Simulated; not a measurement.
# HfGeTe: a short molecular-dynamics run

Aim: set HfGeTe (a slab, 6 atoms, not relaxed) in motion for 60 steps of 0.5 fs under a Nosé-Hoover thermostat at 2000 K, and see how temperature, energy and positions respond.

All numbers below are computed with an electronic-structure code (DFT PBE, plane waves, PAW, scalar-relativistic, no spin polarisation).

### 1 The structure to begin with

The cell holds 6 atoms (Ge2Hf2Te2): a = 3.888 Å, b = 9.383 Å, c = 13.989 Å, α = 90.00°, β = 90.00°, γ = 90.03°.

As a file:

```
Hf Te Ge
1.0
     3.88784    0.00000    0.00000
    -0.00423   -9.38258    0.00000
     0.00000    0.00000   13.98888
Hf Te Ge
2 2 2
Direct
  0.57328 0.19612 0.02480
  0.02633 0.75600 0.02224
  0.48094 0.52166 0.13404
  0.92461 0.25158 0.18170
  0.95047 0.86187 0.21306
  0.49719 0.91056 0.09578
```

### 2 Dynamics

Contents of input.yaml:

```yaml
crystal:
  lattice:
    - [3.887844, 0.0, 0.0]
    - [-0.004233, -9.382577, 0.0]
    - [0.0, 0.0, 13.988875]
  atoms:
    - { symbol: Hf, position: [0.573278, 0.196118, 0.024803] }
    - { symbol: Hf, position: [0.026333, 0.755996, 0.022243] }
    - { symbol: Te, position: [0.480941, 0.521656, 0.13404] }
    - { symbol: Te, position: [0.924609, 0.251576, 0.181701] }
    - { symbol: Ge, position: [0.950473, 0.861872, 0.213062] }
    - { symbol: Ge, position: [0.497186, 0.910563, 0.09578] }
kpoints:
  mp_grid: { grid: [4, 2, 1] }
magnetization:
  spin_polarized: false
scf:
  occupations: { method: cold, width: 0.15 }
hamiltonian:
  pseudopotentials: { kind: paw }
  xc: pbe
basis:
  ecutwfc: 420
md:
  timestep: 0.5
  n_steps: 60
  ensemble: nvt_nose_hoover
  temperature: 2000.0
  initial_velocities: maxwell_boltzmann
  seed: 816434
```

On the command line:

```bash
$ dft run input.yaml --threads 2 --pin off --max-ram 2560MiB --backend cpu --events-out ev --progress --plain --runs-dir out
```

The program printed:

```text
Warning: md: disabling space-group detection — thermal motion breaks the input geometry's symmetry, so no spatial operation reduces the k-mesh or symmetrises the density; time reversal is kept, so that k and −k are solved as one point where they differ and the mesh holds both, and exact exchange and, on two spinor components, a DFT+U term hold to it where the run has them: on two components no moment then forms, and a state that bears one, which a typed moment (crystal.atoms[].spin; refused beside efield: under a hybrid functional) reaches, can lie lower, under hf by electronvolts; crystal.symmetry.detect: false (a key that needs symmetry detection or time reversal refuses this as the deck is read) with time_reversal: false beside it drops time reversal too
Warning: RAYON_NUM_THREADS=2 ignored (pool sized by the plan → 2); use --threads N
Engine: dft, aarch64-unknown-linux-gnu
Pseudopotentials: kind: paw
Pseudopotential: Hf, paw, valence charge 26, recommended cutoff 420 eV (normal), Hf.paw
Pseudopotential: Te, paw, valence charge 16, recommended cutoff 420 eV (normal), Te.paw
Pseudopotential: Ge, paw, valence charge 14, recommended cutoff 420 eV (normal), Ge.paw
Functional definition: PBE
  parameter kappa = 0.804
  parameter beta = 0.06672455060314922
  exchange = pbe_x(kappa = kappa, mu = beta*pi^2/3)
  correlation = pbe_c(beta = beta)
Crystal: 6 atoms, lattice volume = 510.286 Å³
Basis set: ecut = 420 eV, 9941 PW (Γ), exchange–correlation on 54×128×192 points (8 copies of the dense FFT grid, shifted against one another)
Bands: 68, of which v1, the nominal top of the filled ones, is band 56 counted from 1 (55 counted from 0)
Symmetry: 1 space group operations
k-points: 6 of 8 (time reversal used)
Non-local potential: Hf, projectors of the file, l = 0: 3, l = 1: 2, l = 2: 2, l = 3: 3
Non-local potential: Te, projectors of the file, l = 0: 2, l = 1: 2, l = 2: 2, l = 3: 2
Non-local potential: Ge, projectors of the file, l = 0: 2, l = 1: 2, l = 2: 3, l = 3: 1
PAW form: soft (Blöchl's): semilocal exchange-correlation on the pseudo side does not see the compensation charge
PAW one-centre angular grid: Hf, 590 points (default); XC on 64 Gauss nodes
PAW one-centre angular grid: Te, 590 points (default); XC on 64 Gauss nodes
PAW one-centre angular grid: Ge, 590 points (default); XC on 64 Gauss nodes
Initial density: superposition of atomic densities (neutral atoms: chi_scale 0, normalization atom), corrected by the library's trained network
Initial wavefunctions: pseudopotential atomic-orbital guess
Functional: x = pbe(κ = 0.804, μ = 0.2195149727645171), c = pbe(β = 0.06672455060314922)
SCF iter   1: F=—  HF=-53987.965758 eV  |F-HF|=—  |Δ(HF+E_count)|=         —  Δρ=3.77e-3  dr2=4.99e-1  ethr=1.77e-3  ⟨swp⟩=6.5  Hψ=1498  notcnv=0
preconditioner: auto → LDOS  [metal: Δε(μ)=0.061 eV  Ē_g=10.362 eV  σ=0.150 eV  W_gap=0.23  n_scr=84 (ndim 8)  ℏωp=12.3 eV  f_vac=0.589  D(μ)=7.31/eV (n_scr^D=26)  β→1.0]
SCF iter   2: F=—  HF=-53987.930262 eV  |F-HF|=—  |Δ(HF+E_count)|=   3.55e-2  S|Δr|=    0.00e0  Δρ=2.29e-3  dr2=6.66e-2  ethr=4.46e-4  ⟨swp⟩=2.0  Hψ=550  notcnv=0  defer=13
SCF iter   3: F=—  HF=-53987.925695 eV  |F-HF|=—  |Δ(HF+E_count)|=   4.57e-3  S|Δr|=    0.00e0  Δρ=1.07e-3  dr2=2.44e-2  ethr=5.95e-5  ⟨swp⟩=2.0  Hψ=775  notcnv=0  defer=13
SCF iter   4: F=—  HF=-53987.923654 eV  |F-HF|=—  |Δ(HF+E_count)|=   2.04e-3  S|Δr|=    0.00e0  Δρ=3.77e-4  dr2=4.40e-3  ethr=2.18e-5  ⟨swp⟩=2.2  Hψ=698  notcnv=0  defer=13
SCF iter   5: F=—  HF=-53987.923397 eV  |F-HF|=—  |Δ(HF+E_count)|=   2.57e-4  S|Δr|=    0.00e0  Δρ=1.24e-4  dr2=2.50e-4  ethr=3.93e-6  ⟨swp⟩=2.0  Hψ=432  notcnv=0  defer=13
SCF iter   6: F=—  HF=-53987.923403 eV  |F-HF|=—  |Δ(HF+E_count)|=   6.46e-6  S|Δr|=    0.00e0  Δρ=5.42e-5  dr2=4.55e-5  ethr=2.24e-7  ⟨swp⟩=2.0  Hψ=732  notcnv=0  defer=13
SCF iter   7: F=—  HF=-53987.923313 eV  |F-HF|=—  |Δ(HF+E_count)|=   8.99e-5  S|Δr|=    0.00e0  Δρ=1.87e-5  dr2=4.06e-6  ethr=4.06e-8  ⟨swp⟩=2.0  Hψ=733  notcnv=0  defer=13
SCF iter   8: F=—  HF=-53987.923327 eV  |F-HF|=—  |Δ(HF+E_count)|=   1.42e-5  S|Δr|=    0.00e0  Δρ=9.46e-6  dr2=1.15e-6  ethr=3.63e-9  ⟨swp⟩=2.2  Hψ=751  notcnv=0  defer=12
SCF iter   9: F=—  HF=-53987.923328 eV  |F-HF|=—  |Δ(HF+E_count)|=   2.29e-7  S|Δr|=    0.00e0  Δρ=3.18e-6  dr2=1.22e-7  ethr=1.02e-9  ⟨swp⟩=2.0  Hψ=736  notcnv=0  defer=12
SCF iter  10: F=—  HF=-53987.923328 eV  |F-HF|=—  |Δ(HF+E_count)|=   1.12e-7  S|Δr|=    0.00e0  Δρ=1.47e-6  dr2=2.72e-8  ethr=1.09e-10  ⟨swp⟩=2.3  Hψ=571  notcnv=0  defer=12
SCF iter  11: F=-53987.923328 eV  HF=-53987.923328 eV  |F-HF|=2.67e-9  |Δ(HF+E_count)|=   9.44e-9  S|Δr|=    0.00e0  Δρ=8.11e-7  dr2=5.93e-9  ethr=5.36e-12  ⟨swp⟩=3.0  Hψ=1609  notcnv=0
SCF 1 converged in 11 iterations: F = -53987.923328 eV  dr2 = 5.93e-9
md step     0: t =     0.00 fs  T =  2000.0 K  F+E_penalty+E_count = -53987.92332762 eV  E_kin = 1.292600 eV  conserved = -53986.63072763 eV  (11 SCF iters)
Initial density: handed on by an earlier stage of this run
Initial wavefunctions: those handed on with the density
iter 1 solved again at ethr=1.85e-7 eV; its pass at ethr=3.10e-3 eV (dr2=2.07e-4 eV) is discarded
SCF iter   1: F=—  HF=-53987.927544 eV  |F-HF|=—  |Δ(HF+E_count)|=         —  Δρ=1.67e-4  dr2=2.69e-4  ethr=1.85e-7  ⟨swp⟩=3.0  Hψ=2041  notcnv=0
preconditioner: auto → LDOS  [metal: Δε(μ)=0.061 eV  Ē_g=10.354 eV  σ=0.150 eV  W_gap=0.30  n_scr=84 (ndim 8)  ℏωp=12.3 eV  f_vac=0.590  D(μ)=7.45/eV (n_scr^D=32)  β→1.0]
SCF iter   2: F=—  HF=-53987.927531 eV  |F-HF|=—  |Δ(HF+E_count)|=   1.30e-5  S|Δr|=    0.00e0  Δρ=9.75e-5  dr2=1.02e-4  ethr=1.85e-7  ⟨swp⟩=2.0  Hψ=740  notcnv=0
SCF iter   3: F=—  HF=-53987.927512 eV  |F-HF|=—  |Δ(HF+E_count)|=   1.91e-5  S|Δr|=    0.00e0  Δρ=2.32e-5  dr2=7.84e-6  ethr=9.12e-8  ⟨swp⟩=2.0  Hψ=660  notcnv=0
SCF iter   4: F=—  HF=-53987.927443 eV  |F-HF|=—  |Δ(HF+E_count)|=   6.91e-5  S|Δr|=    0.00e0  Δρ=8.43e-6  dr2=5.60e-7  ethr=7.00e-9  ⟨swp⟩=2.0  Hψ=673  notcnv=0
SCF iter   5: F=—  HF=-53987.927443 eV  |F-HF|=—  |Δ(HF+E_count)|=   3.15e-8  S|Δr|=    0.00e0  Δρ=3.38e-6  dr2=1.27e-7  ethr=5.00e-10  ⟨swp⟩=2.0  Hψ=749  notcnv=0
SCF iter   6: F=—  HF=-53987.927443 eV  |F-HF|=—  |Δ(HF+E_count)|=   5.78e-8  S|Δr|=    0.00e0  Δρ=1.39e-6  dr2=1.54e-8  ethr=1.13e-10  ⟨swp⟩=2.0  Hψ=747  notcnv=0
SCF iter   7: F=-53987.927443 eV  HF=-53987.927443 eV  |F-HF|=2.08e-9  |Δ(HF+E_count)|=   1.60e-8  S|Δr|=    0.00e0  Δρ=4.49e-7  dr2=1.93e-9  ethr=5.36e-12  ⟨swp⟩=5.0  Hψ=1437  notcnv=0
SCF 2 converged in 7 iterations: F = -53987.927443 eV  dr2 = 1.93e-9
md step     1: t =     0.50 fs  T =  2006.4 K  F+E_penalty+E_count = -53987.92744309 eV  E_kin = 1.296715 eV  conserved = -53986.63072805 eV  (7 SCF iters)
iter 1 solved again at ethr=1.84e-7 eV; its pass at ethr=3.10e-3 eV (dr2=2.06e-4 eV) is discarded
SCF iter   1: F=—  HF=-53987.931461 eV  |F-HF|=—  |Δ(HF+E_count)|=         —  Δρ=1.67e-4  dr2=2.67e-4  ethr=1.84e-7  ⟨swp⟩=3.0  Hψ=2026  notcnv=0
preconditioner: auto → LDOS  [metal: Δε(μ)=0.059 eV  Ē_g=10.354 eV  σ=0.150 eV  W_gap=0.29  n_scr=84 (ndim 8)  ℏωp=12.3 eV  f_vac=0.590  D(μ)=7.44/eV (n_scr^D=32)  β→1.0]
SCF iter   2: F=—  HF=-53987.931457 eV  |F-HF|=—  |Δ(HF+E_count)|=   4.83e-6  S|Δr|=    0.00e0  Δρ=9.77e-5  dr2=1.03e-4  ethr=1.84e-7  ⟨swp⟩=2.0  Hψ=740  notcnv=0
SCF iter   3: F=—  HF=-53987.931437 eV  |F-HF|=—  |Δ(HF+E_count)|=   1.97e-5  S|Δr|=    0.00e0  Δρ=2.32e-5  dr2=7.94e-6  ethr=9.20e-8  ⟨swp⟩=2.0  Hψ=662  notcnv=0
SCF iter   4: F=—  HF=-53987.931362 eV  |F-HF|=—  |Δ(HF+E_count)|=   7.48e-5  S|Δr|=    0.00e0  Δρ=8.40e-6  dr2=5.54e-7  ethr=7.09e-9  ⟨swp⟩=2.0  Hψ=673  notcnv=0
SCF iter   5: F=—  HF=-53987.931362 eV  |F-HF|=—  |Δ(HF+E_count)|=   2.79e-8  S|Δr|=    0.00e0  Δρ=3.39e-6  dr2=1.33e-7  ethr=4.94e-10  ⟨swp⟩=2.0  Hψ=749  notcnv=0
SCF iter   6: F=—  HF=-53987.931362 eV  |F-HF|=—  |Δ(HF+E_count)|=   5.72e-8  S|Δr|=    0.00e0  Δρ=1.38e-6  dr2=1.58e-8  ethr=1.18e-10  ⟨swp⟩=2.0  Hψ=723  notcnv=0
SCF iter   7: F=-53987.931362 eV  HF=-53987.931362 eV  |F-HF|=1.80e-9  |Δ(HF+E_count)|=   1.62e-8  S|Δr|=    0.00e0  Δρ=4.48e-7  dr2=2.02e-9  ethr=5.36e-12  ⟨swp⟩=5.0  Hψ=1426  notcnv=0
SCF 3 converged in 7 iterations: F = -53987.931362 eV  dr2 = 2.02e-9
md step     2: t =     1.00 fs  T =  2012.4 K  F+E_penalty+E_count = -53987.93136207 eV  E_kin = 1.300633 eV  conserved = -53986.63072833 eV  (7 SCF iters)
[... from here on, the SCF cycles and remarks between the steps are left out ...]
md step     3: t =     1.50 fs  T =  2018.2 K  F+E_penalty+E_count = -53987.93508009 eV  E_kin = 1.304351 eV  conserved = -53986.63072856 eV  (7 SCF iters)
```

### 3 More of the same log

The log, continued:

```text
md step     4: t =     2.00 fs  T =  2023.6 K  F+E_penalty+E_count = -53987.93859364 eV  E_kin = 1.307863 eV  conserved = -53986.63072872 eV  (7 SCF iters)
md step     5: t =     2.50 fs  T =  2028.7 K  F+E_penalty+E_count = -53987.94190015 eV  E_kin = 1.311167 eV  conserved = -53986.63072885 eV  (2 SCF iters)
md step     6: t =     3.00 fs  T =  2033.5 K  F+E_penalty+E_count = -53987.94499804 eV  E_kin = 1.314262 eV  conserved = -53986.63072895 eV  (2 SCF iters)
md step     7: t =     3.50 fs  T =  2038.0 K  F+E_penalty+E_count = -53987.94788674 eV  E_kin = 1.317147 eV  conserved = -53986.63072902 eV  (3 SCF iters)
md step     8: t =     4.00 fs  T =  2042.1 K  F+E_penalty+E_count = -53987.95056669 eV  E_kin = 1.319821 eV  conserved = -53986.63072901 eV  (3 SCF iters)
md step     9: t =     4.50 fs  T =  2045.9 K  F+E_penalty+E_count = -53987.95303940 eV  E_kin = 1.322287 eV  conserved = -53986.63072892 eV  (2 SCF iters)
md step    10: t =     5.00 fs  T =  2049.4 K  F+E_penalty+E_count = -53987.95530741 eV  E_kin = 1.324547 eV  conserved = -53986.63072873 eV  (7 SCF iters)
md step    11: t =     5.50 fs  T =  2052.6 K  F+E_penalty+E_count = -53987.95737436 eV  E_kin = 1.326605 eV  conserved = -53986.63072845 eV  (3 SCF iters)
md step    12: t =     6.00 fs  T =  2055.5 K  F+E_penalty+E_count = -53987.95924494 eV  E_kin = 1.328464 eV  conserved = -53986.63072813 eV  (2 SCF iters)
md step    13: t =     6.50 fs  T =  2058.1 K  F+E_penalty+E_count = -53987.96092493 eV  E_kin = 1.330131 eV  conserved = -53986.63072781 eV  (3 SCF iters)
md step    14: t =     7.00 fs  T =  2060.4 K  F+E_penalty+E_count = -53987.96242116 eV  E_kin = 1.331612 eV  conserved = -53986.63072743 eV  (2 SCF iters)
md step    15: t =     7.50 fs  T =  2062.4 K  F+E_penalty+E_count = -53987.96374158 eV  E_kin = 1.332915 eV  conserved = -53986.63072694 eV  (3 SCF iters)
md step    16: t =     8.00 fs  T =  2064.1 K  F+E_penalty+E_count = -53987.96489512 eV  E_kin = 1.334050 eV  conserved = -53986.63072636 eV  (2 SCF iters)
md step    17: t =     8.50 fs  T =  2065.6 K  F+E_penalty+E_count = -53987.96589181 eV  E_kin = 1.335025 eV  conserved = -53986.63072572 eV  (3 SCF iters)
md step    18: t =     9.00 fs  T =  2066.9 K  F+E_penalty+E_count = -53987.96674266 eV  E_kin = 1.335853 eV  conserved = -53986.63072500 eV  (2 SCF iters)
md step    19: t =     9.50 fs  T =  2068.0 K  F+E_penalty+E_count = -53987.96745968 eV  E_kin = 1.336544 eV  conserved = -53986.63072424 eV  (3 SCF iters)
md step    20: t =    10.00 fs  T =  2068.9 K  F+E_penalty+E_count = -53987.96805584 eV  E_kin = 1.337113 eV  conserved = -53986.63072340 eV  (7 SCF iters)
md step    21: t =    10.50 fs  T =  2069.6 K  F+E_penalty+E_count = -53987.96854504 eV  E_kin = 1.337572 eV  conserved = -53986.63072247 eV  (3 SCF iters)
md step    22: t =    11.00 fs  T =  2070.1 K  F+E_penalty+E_count = -53987.96894204 eV  E_kin = 1.337937 eV  conserved = -53986.63072149 eV  (2 SCF iters)
md step    23: t =    11.50 fs  T =  2070.6 K  F+E_penalty+E_count = -53987.96926245 eV  E_kin = 1.338223 eV  conserved = -53986.63072050 eV  (4 SCF iters)
md step    24: t =    12.00 fs  T =  2070.9 K  F+E_penalty+E_count = -53987.96952268 eV  E_kin = 1.338446 eV  conserved = -53986.63071949 eV  (2 SCF iters)
md step    25: t =    12.50 fs  T =  2071.2 K  F+E_penalty+E_count = -53987.96973984 eV  E_kin = 1.338624 eV  conserved = -53986.63071844 eV  (2 SCF iters)
md step    26: t =    13.00 fs  T =  2071.4 K  F+E_penalty+E_count = -53987.96993177 eV  E_kin = 1.338774 eV  conserved = -53986.63071733 eV  (3 SCF iters)
md step    27: t =    13.50 fs  T =  2071.7 K  F+E_penalty+E_count = -53987.97011688 eV  E_kin = 1.338915 eV  conserved = -53986.63071617 eV  (2 SCF iters)
md step    28: t =    14.00 fs  T =  2071.9 K  F+E_penalty+E_count = -53987.97031418 eV  E_kin = 1.339066 eV  conserved = -53986.63071498 eV  (3 SCF iters)
md step    29: t =    14.50 fs  T =  2072.2 K  F+E_penalty+E_count = -53987.97054316 eV  E_kin = 1.339246 eV  conserved = -53986.63071373 eV  (2 SCF iters)
md step    30: t =    15.00 fs  T =  2072.5 K  F+E_penalty+E_count = -53987.97082372 eV  E_kin = 1.339475 eV  conserved = -53986.63071245 eV  (7 SCF iters)
md step    31: t =    15.50 fs  T =  2073.0 K  F+E_penalty+E_count = -53987.97117615 eV  E_kin = 1.339774 eV  conserved = -53986.63071119 eV  (3 SCF iters)
md step    32: t =    16.00 fs  T =  2073.6 K  F+E_penalty+E_count = -53987.97162101 eV  E_kin = 1.340162 eV  conserved = -53986.63070992 eV  (2 SCF iters)
md step    33: t =    16.50 fs  T =  2074.4 K  F+E_penalty+E_count = -53987.97217908 eV  E_kin = 1.340661 eV  conserved = -53986.63070864 eV  (3 SCF iters)
md step    34: t =    17.00 fs  T =  2075.3 K  F+E_penalty+E_count = -53987.97287127 eV  E_kin = 1.341292 eV  conserved = -53986.63070737 eV  (2 SCF iters)
md step    35: t =    17.50 fs  T =  2076.6 K  F+E_penalty+E_count = -53987.97371858 eV  E_kin = 1.342076 eV  conserved = -53986.63070612 eV  (3 SCF iters)
md step    36: t =    18.00 fs  T =  2078.0 K  F+E_penalty+E_count = -53987.97474198 eV  E_kin = 1.343032 eV  conserved = -53986.63070489 eV  (2 SCF iters)
md step    37: t =    18.50 fs  T =  2079.8 K  F+E_penalty+E_count = -53987.97596235 eV  E_kin = 1.344183 eV  conserved = -53986.63070367 eV  (3 SCF iters)
md step    38: t =    19.00 fs  T =  2081.9 K  F+E_penalty+E_count = -53987.97740043 eV  E_kin = 1.345549 eV  conserved = -53986.63070242 eV  (2 SCF iters)
md step    39: t =    19.50 fs  T =  2084.4 K  F+E_penalty+E_count = -53987.97907669 eV  E_kin = 1.347150 eV  conserved = -53986.63070120 eV  (3 SCF iters)
md step    40: t =    20.00 fs  T =  2087.3 K  F+E_penalty+E_count = -53987.98101130 eV  E_kin = 1.349006 eV  conserved = -53986.63070003 eV  (7 SCF iters)
md step    41: t =    20.50 fs  T =  2090.6 K  F+E_penalty+E_count = -53987.98322403 eV  E_kin = 1.351138 eV  conserved = -53986.63069890 eV  (3 SCF iters)
md step    42: t =    21.00 fs  T =  2094.3 K  F+E_penalty+E_count = -53987.98573419 eV  E_kin = 1.353563 eV  conserved = -53986.63069777 eV  (2 SCF iters)
md step    43: t =    21.50 fs  T =  2098.6 K  F+E_penalty+E_count = -53987.98856054 eV  E_kin = 1.356301 eV  conserved = -53986.63069668 eV  (3 SCF iters)
md step    44: t =    22.00 fs  T =  2103.3 K  F+E_penalty+E_count = -53987.99172121 eV  E_kin = 1.359370 eV  conserved = -53986.63069566 eV  (2 SCF iters)
md step    45: t =    22.50 fs  T =  2108.6 K  F+E_penalty+E_count = -53987.99523365 eV  E_kin = 1.362786 eV  conserved = -53986.63069471 eV  (3 SCF iters)
md step    46: t =    23.00 fs  T =  2114.4 K  F+E_penalty+E_count = -53987.99911455 eV  E_kin = 1.366567 eV  conserved = -53986.63069381 eV  (2 SCF iters)
md step    47: t =    23.50 fs  T =  2120.9 K  F+E_penalty+E_count = -53988.00337978 eV  E_kin = 1.370728 eV  conserved = -53986.63069295 eV  (3 SCF iters)
md step    48: t =    24.00 fs  T =  2127.9 K  F+E_penalty+E_count = -53988.00804428 eV  E_kin = 1.375284 eV  conserved = -53986.63069214 eV  (2 SCF iters)
md step    49: t =    24.50 fs  T =  2135.6 K  F+E_penalty+E_count = -53988.01312207 eV  E_kin = 1.380247 eV  conserved = -53986.63069139 eV  (2 SCF iters)
md step    50: t =    25.00 fs  T =  2143.9 K  F+E_penalty+E_count = -53988.01862613 eV  E_kin = 1.385632 eV  conserved = -53986.63069073 eV  (7 SCF iters)
md step    51: t =    25.50 fs  T =  2152.9 K  F+E_penalty+E_count = -53988.02456838 eV  E_kin = 1.391449 eV  conserved = -53986.63069014 eV  (3 SCF iters)
md step    52: t =    26.00 fs  T =  2162.6 K  F+E_penalty+E_count = -53988.03095957 eV  E_kin = 1.397709 eV  conserved = -53986.63068960 eV  (2 SCF iters)
md step    53: t =    26.50 fs  T =  2173.0 K  F+E_penalty+E_count = -53988.03780929 eV  E_kin = 1.404421 eV  conserved = -53986.63068916 eV  (3 SCF iters)
md step    54: t =    27.00 fs  T =  2184.1 K  F+E_penalty+E_count = -53988.04512589 eV  E_kin = 1.411593 eV  conserved = -53986.63068881 eV  (2 SCF iters)
md step    55: t =    27.50 fs  T =  2195.9 K  F+E_penalty+E_count = -53988.05291644 eV  E_kin = 1.419231 eV  conserved = -53986.63068858 eV  (3 SCF iters)
md step    56: t =    28.00 fs  T =  2208.5 K  F+E_penalty+E_count = -53988.06118668 eV  E_kin = 1.427341 eV  conserved = -53986.63068843 eV  (2 SCF iters)
md step    57: t =    28.50 fs  T =  2221.8 K  F+E_penalty+E_count = -53988.06994101 eV  E_kin = 1.435926 eV  conserved = -53986.63068836 eV  (3 SCF iters)
md step    58: t =    29.00 fs  T =  2235.8 K  F+E_penalty+E_count = -53988.07918239 eV  E_kin = 1.444988 eV  conserved = -53986.63068834 eV  (2 SCF iters)
md step    59: t =    29.50 fs  T =  2250.5 K  F+E_penalty+E_count = -53988.08891242 eV  E_kin = 1.454530 eV  conserved = -53986.63068845 eV  (3 SCF iters)
iter 1 solved again at ethr=8.49e-8 eV; its pass at ethr=3.10e-3 eV (dr2=9.51e-5 eV) is discarded
SCF iter   1: F=—  HF=-53988.099088 eV  |F-HF|=—  |Δ(HF+E_count)|=         —  Δρ=1.39e-4  dr2=9.81e-5  ethr=8.49e-8  ⟨swp⟩=3.0  Hψ=2047  notcnv=0
preconditioner: auto → LDOS  [metal: Δε(μ)=0.094 eV  Ē_g=10.374 eV  σ=0.150 eV  W_gap=0.33  n_scr=84 (ndim 8)  ℏωp=12.3 eV  f_vac=0.592  D(μ)=7.02/eV (n_scr^D=26)  β→1.0]
SCF iter   2: F=—  HF=-53988.099138 eV  |F-HF|=—  |Δ(HF+E_count)|=   5.06e-5  S|Δr|=    0.00e0  Δρ=6.12e-5  dr2=3.38e-5  ethr=8.49e-8  ⟨swp⟩=2.0  Hψ=739  notcnv=0
SCF iter   3: F=—  HF=-53988.099116 eV  |F-HF|=—  |Δ(HF+E_count)|=   2.27e-5  S|Δr|=    0.00e0  Δρ=1.86e-5  dr2=3.54e-6  ethr=3.01e-8  ⟨swp⟩=2.0  Hψ=721  notcnv=0
SCF iter   4: F=—  HF=-53988.099131 eV  |F-HF|=—  |Δ(HF+E_count)|=   1.55e-5  S|Δr|=    0.00e0  Δρ=7.32e-6  dr2=6.13e-7  ethr=3.16e-9  ⟨swp⟩=2.0  Hψ=740  notcnv=0
SCF iter   5: F=—  HF=-53988.099131 eV  |F-HF|=—  |Δ(HF+E_count)|=   2.11e-8  S|Δr|=    0.00e0  Δρ=3.13e-6  dr2=5.91e-8  ethr=5.47e-10  ⟨swp⟩=2.0  Hψ=739  notcnv=0
SCF iter   6: F=—  HF=-53988.099131 eV  |F-HF|=—  |Δ(HF+E_count)|=   3.95e-8  S|Δr|=    0.00e0  Δρ=1.31e-6  dr2=2.07e-8  ethr=5.28e-11  ⟨swp⟩=2.3  Hψ=746  notcnv=0
SCF iter   7: F=-53988.099131 eV  HF=-53988.099131 eV  |F-HF|=1.36e-9  |Δ(HF+E_count)|=   8.48e-9  S|Δr|=    0.00e0  Δρ=5.97e-7  dr2=4.98e-9  ethr=5.36e-12  ⟨swp⟩=3.0  Hψ=1606  notcnv=0
SCF 61 converged in 7 iterations: F = -53988.099131 eV  dr2 = 4.98e-9
md step    60: t =    30.00 fs  T =  2266.1 K  F+E_penalty+E_count = -53988.09913121 eV  E_kin = 1.464549 eV  conserved = -53986.63068866 eV  (7 SCF iters)
SCF converged after 7 iterations
Stability not checked: this state was not tested for a lower state beside it, because cold or Methfessel-Paxton smearing, or corrected tetrahedra, fill the levels in a way that the test cannot read (fill_not_monotonic; see scf.lower_state_search)
Free energy (F): -53988.099131 eV
Harris-Foulkes:  -53988.099131 eV  (|F-HF|=1.36e-9)
Internal energy: -53988.084424 eV  (E = F + TS)
E sigma→0 (E₀):  -53988.094229 eV
Entropy (-TS):   -0.014708 eV (-2.451 meV/atom)
Fermi energy:    1.091050 eV
Step filling:    the computed levels leave a gap of 0.0098 eV = 0.1 smearing widths at the electron count; against every level under it full and every level over it empty, smearing changes F+E_penalty+E_count by -4.915 meV and its σ→0 estimate by -0.013 meV
--- Per-component energies (eV) ---
  E_band       = -2225.441570
  E_kinetic    = 1416.905579
  E_local      = -59242.926550  (includes V_loc(G=0)·N_el)
  E_nonlocal   = -2277.949953
  E_hartree    = 28630.355972
  E_xc         = -990.784634
  E_vxc        = -857.360022  (∫ρ·V_xc dr)
  E_paw        = -27211.604062  (= ΣΔE_a)
  E_vpaw       = 1475.168306  (= ΣTr[D̂ρ^β])
  E_aug_tail   = 0.000254  (compensation charges beyond the density's cutoff)
  E_ewald      = 5687.918971
  E_smearing   = -0.014708  (= −TS)
  E_closure    = 0.000000  (closes the sum)
  Σ components = -53988.099131   (vs F -53988.099131, Δ=0.00e0)
--- Forces (eV/Å), atoms counted from 1 ---
  atom   1  Hf    -0.22254939     0.30147208     1.90339502
  atom   2  Hf    -1.92384601     1.73921204     1.07904688
  atom   3  Te     0.00034230    -0.84162527    -1.49481209
  atom   4  Te     0.21995687     0.79411451    -0.65729207
  atom   5  Ge    -1.00729044    -0.07841365     0.05404279
  atom   6  Ge     2.93338429    -1.91476403    -0.88434149
  max |Σ_I F_I| component: 3.91e-5 eV/Å
--- MD trajectory: 60 steps, t = 0.0 → 30.0 fs ---
  final state: T = 2266.1 K   F+E_penalty+E_count = -53988.09913121 eV   E_kin = 1.464549 eV
  conserved energy: peak-to-peak 4.068e-5 eV (6.779e-6 eV/atom) over 30.0 fs
```

Run time: 4.5 min. Hardware: 2 threads of Arm Neoverse V1, shared host; peak memory 0.92 GiB.

[end of part 1 of 2]
